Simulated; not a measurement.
# ZrTi (Cmmm): further runs

The runs below take ZrTi through single point, with PBE.

Program: an electronic-structure code. These are calculated values, not measurements. Logs are shortened: lines on timing, memory, paths and dates and some standing lists are left out, and cuts for length are marked.

### Step 1. The structure

Symmetry: Cmmm, No. 65, orthorhombic system. Conventional cell: a = 3.308 Å, b = 4.673 Å, c = 4.683 Å, α = 90.00°, β = 90.00°, γ = 90.00°. Zr (site symmetry mmm) is surrounded by 4 Zr at 2.86 Å and 4 Ti at 2.87 Å. Ti (site symmetry mmm) has 4 Ti at 2.86 Å and 4 Zr at 2.87 Å as nearest neighbours.

The cell was built by a generator and needn't be a form met in nature.

### Step 2. Single point, PBE, 17.01 Å³/atom (volume scaled by 0.94)

input.yaml

```yaml
crystal:
  lattice:
    - [1.6203226658, -2.2888307731, 0.0]
    - [1.6203226658, 2.2888307731, 0.0]
    - [0.0, 0.0, 4.5873926076]
  atoms:
    - { symbol: Zr, position: [0.0, 0.0, 0.0] }
    - { symbol: Ti, position: [0.5, 0.5, 0.5] }
kpoints:
  mp_grid: { grid: [10, 10, 6] }
scf:
  occupations: { method: fermi_dirac, width: 0.05 }
hamiltonian:
  xc: pbe
  pseudopotentials: { kind: all_electron, lapw: { basis_error: 0.0005 } }
output:
  forces: true
  stress: true
  eigenvalues: true
```

Potentials or basis: all-electron LAPW, scalar-relativistic.

The run is started by

```bash
dft run input.yaml --threads 1 --pin off --max-ram 3072MiB --backend cpu --events-out ev --progress --plain --runs-dir out
```

What it wrote:

```text
Warning: RAYON_NUM_THREADS=1 ignored (pool sized by the plan → 1); use --threads N
LAPW: plane waves up to 8.134 Å⁻¹, error target 5.0e-4 eV per atom; small_component_spin mean_spin; Ti in spheres of 1.402 Å, 12 of its electrons in bands, Dirac shells []; Zr in spheres of 1.402 Å, 28 of its electrons in bands, Dirac shells [] (how accurate: hamiltonian.pseudopotentials.lapw.basis_error, Limitations)
Engine: dft, aarch64-unknown-linux-gnu
Pseudopotentials: kind: all_electron
Pseudopotential: Zr, LAPW, valence charge 28, lapw/all_electron/scalar/gaussian/Zr, Koelling and Harmon's equation, gaussian nucleus
Pseudopotential: Ti, LAPW, valence charge 12, lapw/all_electron/scalar/gaussian/Ti, Koelling and Harmon's equation, gaussian nucleus
Functional definition: PBE
  parameter kappa = 0.804
  parameter beta = 0.06672455060314922
  exchange = pbe_x(kappa = kappa, mu = beta*pi^2/3)
  correlation = pbe_c(beta = beta)
Crystal: 2 atoms, lattice volume = 34.026 Å³
Basis set: ecut = 252.10108175795676 eV, 299 PW (Γ), exchange–correlation at level 2
Bands: 24, of which v1, the nominal top of the filled ones, is band 20 counted from 1 (19 counted from 0)
Symmetry: 8 space group operations
Space group: Cmmm (ITA 65), of the structure as read, at distance tolerance 3.2e-5 Å
k-points: 124 of 600
Non-local potential: Zr, projectors of the file, none
Non-local potential: Ti, projectors of the file, none
Initial density: superposition of atomic densities (chi_scale 0.1, normalization cell, long waves kept (reshape's long-wave potential 0.00 eV rms))
Initial wavefunctions: plane waves of lowest kinetic energy (no species holds an atomic orbital)
Functional: x = pbe(κ = 0.804, μ = 0.2195149727645171), c = pbe(β = 0.06672455060314922)
iter 1 solved again at ethr=2.46e-3 eV; its pass at ethr=1.00e-1 eV (dr2=9.85e-1 eV) is discarded
SCF iter   1: F=—  HF=-121160.103767 eV  |F-HF|=—  |Δ(HF+E_count)|=         —  Δρ=3.10e-2  dr2=9.86e-1  ethr=2.46e-3  ⟨swp⟩=2.0  Hψ=18935  notcnv=0
preconditioner: auto → Kerker (q_TF=auto, 2.803 Å⁻¹)  [metal: Δε(μ)=0.003 eV  Ē_g=3.700 eV  σ=0.050 eV  W_gap=0.01  n_scr=18 (ndim 8)  ℏωp=18.0 eV  f_vac=0.000  D(μ)=2.50/eV (n_scr^D=30)]
SCF iter   2: F=—  HF=-121160.239704 eV  |F-HF|=—  |Δ(HF+E_count)|=   1.36e-1  Δρ=4.42e-2  dr2=2.54e0  ethr=2.46e-3  ⟨swp⟩=3.0  Hψ=9797  notcnv=0  recentre
SCF iter   3: F=—  HF=-121159.832625 eV  |F-HF|=—  |Δ(HF+E_count)|=   4.07e-1  Δρ=1.21e-2  dr2=1.06e-1  ethr=2.46e-3  ⟨swp⟩=2.2  Hψ=8834  notcnv=0
iter 4 solved again at ethr=1.80e-5 eV; its pass at ethr=2.65e-4 eV (dr2=7.22e-3 eV) is discarded
SCF iter   4: F=—  HF=-121159.802359 eV  |F-HF|=—  |Δ(HF+E_count)|=   3.03e-2  Δρ=3.64e-3  dr2=7.23e-3  ethr=1.80e-5  ⟨swp⟩=2.0  Hψ=15956  notcnv=0
SCF iter   5: F=—  HF=-121159.802888 eV  |F-HF|=—  |Δ(HF+E_count)|=         —  Δρ=3.04e-3  dr2=9.92e-3  ethr=1.80e-5  ⟨swp⟩=2.0  Hψ=9397  notcnv=0
the basis was enlarged: its passes take 62.0 KiB over the memory plan, 1 of 1 planned eigensolver slots
SCF iter   6: F=—  HF=-121159.801931 eV  |F-HF|=—  |Δ(HF+E_count)|=   9.57e-4  Δρ=1.59e-3  dr2=2.50e-3  ethr=1.80e-5  ⟨swp⟩=2.0  Hψ=9375  notcnv=0
SCF iter   7: F=—  HF=-121159.801558 eV  |F-HF|=—  |Δ(HF+E_count)|=   3.73e-4  Δρ=2.85e-4  dr2=3.18e-5  ethr=6.26e-6  ⟨swp⟩=2.0  Hψ=9372  notcnv=0
SCF iter   8: F=—  HF=-121159.801551 eV  |F-HF|=—  |Δ(HF+E_count)|=   6.36e-6  Δρ=9.95e-5  dr2=9.68e-6  ethr=7.95e-8  ⟨swp⟩=2.1  Hψ=9401  notcnv=0
SCF iter   9: F=—  HF=-121159.801550 eV  |F-HF|=—  |Δ(HF+E_count)|=   1.57e-6  Δρ=6.41e-5  dr2=3.94e-6  ethr=2.42e-8  ⟨swp⟩=2.0  Hψ=9393  notcnv=0
SCF iter  10: F=—  HF=-121159.801550 eV  |F-HF|=—  |Δ(HF+E_count)|=   3.18e-7  Δρ=4.24e-5  dr2=1.78e-6  ethr=9.86e-9  ⟨swp⟩=2.0  Hψ=9391  notcnv=0
SCF iter  11: F=—  HF=-121159.801549 eV  |F-HF|=—  |Δ(HF+E_count)|=   2.33e-7  Δρ=1.43e-5  dr2=2.11e-7  ethr=4.45e-9  ⟨swp⟩=2.0  Hψ=9391  notcnv=0
SCF iter  12: F=-121159.801549 eV  HF=-121159.801549 eV  |F-HF|=1.34e-9  |Δ(HF+E_count)|=   3.31e-8  Δρ=1.31e-6  dr2=9.76e-10  ethr=5.27e-10  ⟨swp⟩=2.0  Hψ=9391  notcnv=0
SCF 1 converged in 12 iterations: F = -121159.801549 eV  dr2 = 9.76e-10
SCF converged after 12 iterations
Free energy (F): -121159.801549 eV
Harris-Foulkes:  -121159.801549 eV  (|F-HF|=1.34e-9)
Internal energy: -121159.777229 eV  (E = F + TS)
E sigma→0 (E₀):  -121159.789389 eV
Entropy (-TS):   -0.024320 eV (-12.160 meV/atom)
Fermi energy:    17.912463 eV
--- Per-component energies (eV) ---
  E_band       = -3391.004933
  E_kinetic    = 124618.925377
  E_xc         = -4263.537528
  E_electrostatic = -241515.165077  (all electrons and nuclei)
  E_smearing   = -0.024320  (= −TS)
  E_closure    = 0.000000  (closes the sum)
  E_atoms      = -121146.432591  (free atoms, spherical and without spin; not in F)
  Σ components = -121159.801549   (vs F -121159.801549, Δ=0.00e0)
  Basis errors (estimates in eV, not in F): energy 7.3e-5 per atom: plane waves 5.4e-5 (2.8e-5 summed), levels above the bands 1.2e-22, relativity 2.5e-8, radial functions 1.8e-5, core shells 6.5e-7; eigenvalues (radial functions only) 3.2e-7; not estimated: angular momenta, meshes, grids; target (lapw.basis_error) 5.0e-4; muffin-tin radii Ti 1.402 Å, Zr 1.402 Å
--- Forces (eV/Å), atoms counted from 1 ---
  atom   1  Zr     0.00000000     0.00000000     0.00000000
  atom   2  Ti     0.00000000     0.00000000     0.00000000
  max |Σ_I F_I| component: 0.00e0 eV/Å
--- Stress (GPa, compression-positive) ---
       20.715857       0.000000       0.000000
        0.000000      21.427573       0.000000
        0.000000       0.000000      19.207238
  P = ⅓ Tr σ = 20.4502 GPa (204.502 kbar)
--- Band table (eV; the first three rows and the last of 124) ---
  k-point 0: bands = ["-292.3998", "-292.3981", "-292.3947", "-149.5494", "-149.5477", "-149.5458", "-149.5427", "-149.5427", "-38.3633", "-29.9618", "-14.7538", "-14.4149", "-14.2890", "-8.0630", "-7.2996", "-6.9797", "12.0943", "14.8012", "17.0576", "19.0009", "19.0061", "19.0145", "20.1399", "20.8038"]
  k-point 1: bands = ["-292.3998", "-292.3981", "-292.3947", "-149.5494", "-149.5477", "-149.5458", "-149.5427", "-149.5427", "-38.3630", "-29.9632", "-14.7403", "-14.4141", "-14.2890", "-8.0912", "-7.3024", "-6.9796", "12.3856", "14.8458", "17.1623", "18.8538", "18.9507", "19.2236", "19.5231", "20.7793"]
  k-point 2: bands = ["-292.3998", "-292.3981", "-292.3947", "-149.5494", "-149.5477", "-149.5458", "-149.5427", "-149.5427", "-38.3625", "-29.9659", "-14.7132", "-14.4126", "-14.2889", "-8.1477", "-7.3081", "-6.9794", "13.1746", "14.7829", "17.4576", "18.4500", "18.5808", "18.6952", "19.8203", "20.5240"]
  k-point 123: bands = ["-292.3998", "-292.3981", "-292.3947", "-149.5494", "-149.5478", "-149.5458", "-149.5427", "-149.5426", "-38.2361", "-29.5357", "-14.9129", "-14.6670", "-14.5845", "-8.9805", "-8.1180", "-7.7351", "15.0335", "15.9683", "16.3749", "17.1682", "19.1384", "19.5711", "19.5889", "21.0075"]
```

It took 27 s on 1 thread of Arm Neoverse V2, shared host; peak memory 0.52 GiB.

Results:

| Property | Result |
| --- | --- |
| Free energy | -121159.8015 eV |
| Pressure | 20.5 GPa |
| Band gap on the k mesh | none (metal or under the smearing width) |

### Step 3. Single point, PBE, 17.37 Å³/atom (volume scaled by 0.96)

Edit input.yaml of step 2 so:

```diff
@@ -2,5 +2,5 @@
   lattice:
-    - [1.6203226658, -2.2888307731, 0.0]
-    - [1.6203226658, 2.2888307731, 0.0]
-    - [0.0, 0.0, 4.5873926076]
+    - [1.6317337647, -2.3049498307, 0.0]
+    - [1.6317337647, 2.3049498307, 0.0]
+    - [0.0, 0.0, 4.6196992537]
   atoms:
```

Potentials or basis: all-electron LAPW, scalar-relativistic.

The run is started by

```bash
dft run input.yaml --threads 1 --pin off --max-ram 3072MiB --backend cpu --events-out ev --progress --plain --runs-dir out
```

It took 25 s on 1 thread of Arm Neoverse V2, shared host; peak memory 0.52 GiB.

Results (log left out):

| Property | Result |
| --- | --- |
| Free energy | -121159.8867 eV |
| Pressure | 17.3 GPa |
| Band gap on the k mesh | none (metal or under the smearing width) |

### Step 4. Single point, PBE, 17.74 Å³/atom (volume scaled by 0.98)

Edit input.yaml of step 3 so:

```diff
@@ -2,5 +2,5 @@
   lattice:
-    - [1.6317337647, -2.3049498307, 0.0]
-    - [1.6317337647, 2.3049498307, 0.0]
-    - [0.0, 0.0, 4.6196992537]
+    - [1.6429874566, -2.3208465388, 0.0]
+    - [1.6429874566, 2.3208465388, 0.0]
+    - [0.0, 0.0, 4.6515602554]
   atoms:
```

The run is started by

```bash
dft run input.yaml --threads 1 --pin off --max-ram 3072MiB --backend cpu --events-out ev --progress --plain --runs-dir out
```

Wall time 25 s (1 thread of Arm Neoverse V2, shared host); peak memory 0.52 GiB.

Results (log left out):

| Item | Value |
| --- | --- |
| Free energy | -121159.9583 eV |
| Pressure | 14.4 GPa |
| Band gap on the k mesh | none (metal or under the smearing width) |

### Step 5. Single point, PBE, 18.10 Å³/atom

Edit input.yaml of step 4 so:

```diff
@@ -2,5 +2,5 @@
   lattice:
-    - [1.6429874566, -2.3208465388, 0.0]
-    - [1.6429874566, 2.3208465388, 0.0]
-    - [0.0, 0.0, 4.6515602554]
+    - [1.65408906, -2.33652841, 0.0]
+    - [1.65408906, 2.33652841, 0.0]
+    - [0.0, 0.0, 4.68299067]
   atoms:
```

The run is started by

```bash
dft run input.yaml --threads 1 --pin off --max-ram 3072MiB --backend cpu --events-out ev --progress --plain --runs-dir out
```

It took 25 s on 1 thread of Arm Neoverse V2, shared host; peak memory 0.52 GiB.

Results (log left out):

- Free energy: -121160.0172 eV
- Pressure: 11.7 GPa
- Band gap on the k mesh: none (metal or under the smearing width)

### Step 6. Single point, PBE, 18.46 Å³/atom (volume scaled by 1.02)

Edit input.yaml of step 5 so:

```diff
@@ -2,5 +2,5 @@
   lattice:
-    - [1.65408906, -2.33652841, 0.0]
-    - [1.65408906, 2.33652841, 0.0]
-    - [0.0, 0.0, 4.68299067]
+    - [1.6650436114, -2.352002559, 0.0]
+    - [1.6650436114, 2.352002559, 0.0]
+    - [0.0, 0.0, 4.7140047571]
   atoms:
```

Potentials or basis: all-electron LAPW, scalar-relativistic.

The run is started by

```bash
dft run input.yaml --threads 1 --pin off --max-ram 3072MiB --backend cpu --events-out ev --progress --plain --runs-dir out
```

It took 25 s on 1 thread of Arm Neoverse V2, shared host; peak memory 0.52 GiB.

The run converged. Its results:

| Property | Result |
| --- | --- |
| Free energy | -121160.0645 eV |
| Pressure | 9.2 GPa |
| Band gap on the k mesh | none (metal or under the smearing width) |

### Step 7. Single point, PBE, 18.82 Å³/atom (volume scaled by 1.04)

Edit input.yaml of step 6 so:

```diff
@@ -2,5 +2,5 @@
   lattice:
-    - [1.6650436114, -2.352002559, 0.0]
-    - [1.6650436114, 2.352002559, 0.0]
-    - [0.0, 0.0, 4.7140047571]
+    - [1.6758558859, -2.3672757309, 0.0]
+    - [1.6758558859, 2.3672757309, 0.0]
+    - [0.0, 0.0, 4.7446160353]
   atoms:
```

The run is started by

```bash
dft run input.yaml --threads 1 --pin off --max-ram 3072MiB --backend cpu --events-out ev --progress --plain --runs-dir out
```

It took 25 s on 1 thread of Arm Neoverse V2, shared host; peak memory 0.52 GiB.

Results (log left out):

```yaml
Free_energy: -121160.1009 eV
Pressure: 6.9 GPa
Band_gap_on_the_k_mesh: none (metal or under the smearing width)
```

### Step 8. Single point, PBE, 19.18 Å³/atom (volume scaled by 1.06)

Edit input.yaml of step 7 so:

```diff
@@ -2,5 +2,5 @@
   lattice:
-    - [1.6758558859, -2.3672757309, 0.0]
-    - [1.6758558859, 2.3672757309, 0.0]
-    - [0.0, 0.0, 4.7446160353]
+    - [1.686530415, -2.3823543268, 0.0]
+    - [1.686530415, 2.3823543268, 0.0]
+    - [0.0, 0.0, 4.7748373344]
   atoms:
```

The run is started by

```bash
dft run input.yaml --threads 1 --pin off --max-ram 3072MiB --backend cpu --events-out ev --progress --plain --runs-dir out
```

Run time: 25 s. Hardware: 1 thread of Arm Neoverse V2, shared host; peak memory 0.52 GiB.

Results (log left out):

| Quantity | Value |
| --- | --- |
| Free energy | -121160.1274 eV |
| Pressure | 4.8 GPa |
| Band gap on the k mesh | none (metal or under the smearing width) |

### Step 9. For comparison

An earlier run on the cell as given: functional PBE; potentials or basis all-electron LAPW, scalar-relativistic; cutoff 224 eV (chosen from the basis error); basis error allowed 0.001 eV/atom; k mesh 10 × 10 × 6; occupations fermi-dirac, width 0.05 eV; no spin polarisation.

- Pressure: 11.7 GPa
- Band gap on the k mesh: none (metal or under the smearing width)
- Loewdin charges: Zr -0.19; Ti +0.32 e
